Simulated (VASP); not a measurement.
# CdSe: gap renormalisation by electron-phonon coupling, 8 variants

CdSe, F-43m (no. 216), 2 atoms in the cell. PBE, electron-phonon self-energy by perturbation theory (Fan-Migdal and Debye-Waller); PAW potentials Cd, Se (PBE set).

| Variation | Zero-point change of the fundamental gap (meV) | Zero-point change of the direct gap (meV) | Change of the fundamental gap at 300 K (meV) | Gap without the coupling (eV) | Time (s) |
|---|---|---|---|---|---|
| as recommended | -9.7 | -9.7 | -33.4 | 0.494 | 726 |
| pseudo matrix elements (VDQ) | -10.7 | -10.7 | -41.1 | 0.494 | 721 |
| adiabatic self-energy | -9.6 | -9.6 | -33.3 | 0.494 | 723 |
| five broadenings in one run (0.005 eV shown) | -9.7 | -9.7 | -33.4 | 0.494 | 718 |
| sums over more and more bands in one run (129 bands shown, not converged) | -9.5 | -9.5 | -42.1 | 0.494 | 674 |
| acoustic sum rule applied otherwise | -9.7 | -9.7 | -33.4 | 0.494 | 719 |
| no dipole term in the potential | -6.9 | -6.9 | -26.3 | 0.494 | 721 |
| no dipole terms at all | -7.0 | -7.0 | -26.7 | 0.494 | 719 |

Limits: Runs without spin-orbit coupling miss its shifts and splittings of the bands, which are large with heavy elements; in a polar crystal the result changes slowly with the q mesh; points of the mesh where the interpolated phonons come out imaginary (near Gamma, with a small supercell) are skipped; the supercell of the potential isn't shown to be converged; the gap is that between points of the mesh, which can miss the true band edges, and the mesh isn't shown to be converged; the force constants come from a small supercell.

## Input of the first row

INCAR.step1:
```
  PREC = Accurate
  ENCUT = 360
  EDIFF = 1E-8
  LREAL = F
  LASPH = T
  LWAVE = F
  LCHARG = F
  ALGO = Normal
  NELM = 100
  ISMEAR = 0
  SIGMA = 0.01
  EFERMI = MIDGAP
  GGA = PE
  IBRION = 2
  ISIF = 3
  NSW = 60
  EDIFFG = -0.001
```

INCAR.step2, as INCAR.step1 but for:
```
- IBRION = 2
- ISIF = 3
- NSW = 60
- EDIFFG = -0.001
+ LEPSILON = T
```

INCAR.step3:
```
  PREC = Accurate
  ENCUT = 360
  EDIFF = 1E-6
  LREAL = F
  LASPH = T
  LWAVE = F
  LCHARG = F
  ALGO = Normal
  NELM = 100
  ISMEAR = 0
  SIGMA = 0.01
  EFERMI = MIDGAP
  GGA = PE
  IBRION = 6
  NFREE = 2
  POTIM = 0.015
  NSW = 1
  ELPH_POT_GENERATE = T
  ELPH_POT_LATTICE = 0.0000000000 3.0950472211 3.0950472211 3.0950472211 0.0000000000 3.0950472211 3.0950472211 3.0950472211 0.0000000000
  PHON_DIELECTRIC = 12.21347 0.00000 0.00000 0.00000 12.21347 0.00000 0.00000 0.00000 12.21347
  PHON_BORN_CHARGES = 2.39832 0.00000 0.00000 0.00000 2.39832 0.00000 0.00000 0.00000 2.39832 -2.39832 0.00000 0.00000 0.00000 -2.39832 0.00000 0.00000 0.00000 -2.39832
  KPAR = 2
```

INCAR.step4:
```
  PREC = Accurate
  ENCUT = 360
  EDIFF = 1E-8
  LREAL = F
  LASPH = T
  LWAVE = F
  LCHARG = F
  ALGO = Normal
  NELM = 100
  ISMEAR = 0
  SIGMA = 0.01
  EFERMI = MIDGAP
  GGA = PE
  ELPH_MODE = RENORM
  ELPH_IGNORE_IMAG_PHONONS = T
  ELPH_SELFEN_TEMPS = 0 100 200 300 400 500 600
  ELPH_SELFEN_DELTA = 0.01
  KPAR = 8
  ELPH_NBANDS = -2
```

KPOINTS.step1:
```
k-points
0
Gamma
  9 9 9
```

KPOINTS.step3:
```
Automatic mesh
0
Gamma
  2 2 2
  0 0 0
```

KPOINTS.step4:
```
k-points
0
Gamma
  6 6 6
```

KPOINTS_ELPH:
```
Automatic mesh
0
Gamma
  6 6 6
  0 0 0
```

POSCAR.step1:
```
CdSe
1.0
    0.0000000000      3.0702711986      3.0702711986
    3.0702711986      0.0000000000      3.0702711986
    3.0702711986      3.0702711986      0.0000000000
Cd Se
1 1
Direct
    0.0000000000      0.0000000000      0.0000000000
    0.2500000000      0.2500000000      0.2500000000
```

POSCAR.step2:
```
Cd Se
 1.0000000000000000
    -0.0000000000000000    3.0950472210943842    3.0950472210943842
     3.0950472210943842   -0.0000000000000000    3.0950472210943842
     3.0950472210943842    3.0950472210943842   -0.0000000000000000
 Cd  Se
   1   1
Direct
  0.0000000000000000  0.0000000000000000 -0.0000000000000000
  0.2500000000000001  0.2500000000000001  0.2499999999999999
```

POSCAR.step3:
```
Cd Se
 1.0000000000000000
     0.0000000000000000    6.1900944421887685    6.1900944421887685
     6.1900944421887685    0.0000000000000000    6.1900944421887685
     6.1900944421887685    6.1900944421887685    0.0000000000000000
 Cd  Se
   8   8
Direct
  0.0000000000000000  0.0000000000000000 -0.0000000000000000
  0.0000000000000001  0.0000000000000001  0.4999999999999999
  0.0000000000000001  0.4999999999999999 -0.0000000000000001
  0.0000000000000001  0.4999999999999999  0.4999999999999998
  0.4999999999999999  0.0000000000000000 -0.0000000000000000
  0.4999999999999999  0.0000000000000001  0.4999999999999998
  0.4999999999999999  0.4999999999999999 -0.0000000000000001
  0.5000000000000002  0.5000000000000002  0.4999999999999998
  0.1250000000000001  0.1250000000000001  0.1250000000000000
  0.1250000000000001  0.1250000000000001  0.6249999999999998
  0.1250000000000000  0.6250000000000000  0.1250000000000000
  0.1250000000000001  0.6250000000000002  0.6249999999999998
  0.6250000000000000  0.1250000000000001  0.1249999999999999
  0.6250000000000001  0.1250000000000001  0.6249999999999999
  0.6250000000000002  0.6250000000000002  0.1249999999999997
  0.6250000000000001  0.6250000000000001  0.6249999999999999
```

Commands (each step's output is kept before the next begins):
```
cat potpaw_PBE.64/Cd/POTCAR potpaw_PBE.64/Se/POTCAR > POTCAR
cp INCAR.step1 INCAR
cp KPOINTS.step1 KPOINTS
cp POSCAR.step1 POSCAR
mpirun -np 8 vasp_std > vasp.out
cp CONTCAR POSCAR
cp INCAR.step2 INCAR
cp POSCAR.step2 POSCAR
mpirun -np 8 vasp_std > vasp.out
cp INCAR.step3 INCAR
cp KPOINTS.step3 KPOINTS
cp POSCAR.step3 POSCAR
mpirun -np 8 vasp_std > vasp.out
cp CONTCAR_ELPH POSCAR
cp INCAR.step4 INCAR
cp KPOINTS.step4 KPOINTS
mpirun -np 8 vasp_std > vasp.out
```

Changes of the last row against the first:
```
(step 4)
+ ELPH_LR = 0
+ IFC_LR = 0
```

VASP 6.6.1 took 726 s on 8 cores (Intel Xeon Platinum 8259CL @ 2.50GHz (Skylake/Cascade Lake)), a shared host.
